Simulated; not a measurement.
## WO$_{2}$: reading a single point

```yaml
crystal:
  lattice:
    - [4.80096, 0.00000, 0.00000]
    - [0.00000, 4.80096, 0.00000]
    - [0.00000, 0.00000, 3.15592]
  atoms:
    - { symbol: W, position: [0.00000, 0.00000, 0.00000] }
    - { symbol: W, position: [0.50000, 0.50000, 0.50000] }
    - { symbol: O, position: [0.30400, 0.30400, 0.00000] }
    - { symbol: O, position: [0.69600, 0.69600, 0.00000] }
    - { symbol: O, position: [0.80400, 0.19600, 0.50000] }
    - { symbol: O, position: [0.19600, 0.80400, 0.50000] }
```

Method: PBE, with U_eff = 1.01 eV on W d (all-electron-ortho-atomic projectors), spin-orbit coupling; PAW, plane waves to 420 eV, 4×4×6 Γ-centred mesh, fermi-dirac occupations (width 0.0268 eV), atoms fixed.

The state carries no moments; the state need not be the lowest.

Problem. Which atom feels the largest force, and which way?

Solution. The largest is on O4 (and as large on other atoms): 0.99 eV/Å, components (0.70, 0.70, 0.00). It makes 0° with the line to a nearest neighbour, W1 at 2.06 Å, pointing towards it.

Problem. Is the cell too large or too small?

Solution. The pressure is -11.2 GPa (compression positive), so with the atoms held at these fractions the cell would first shrink; the forces are large, so a full relaxation may end otherwise. The principal stresses -20.8, -6.4, -6.4 GPa differ, so its shape would change too.

Problem. Which element gives electrons and which takes them?

Solution. Bader charges in e: W +2.36, O -1.18. In the mean W gives up most and O takes most.

Problem. Is there a gap?

Solution. It is a metal, with about 4.1 states/eV a cell as the mean within 0.25 eV of the Fermi level, mostly W d (84 %) and O p (14 %).

Origin: a known structure type with other elements, at an estimated volume, so it need not be a known compound. Caveats: started without moments under time reversal, so no moment could form; the k mesh is coarse if the cell is a metal.

Time and hardware: the run behind this (6 atoms in its input) took 58 s of wall time on 2 threads (processor not recorded). The program was a development build.
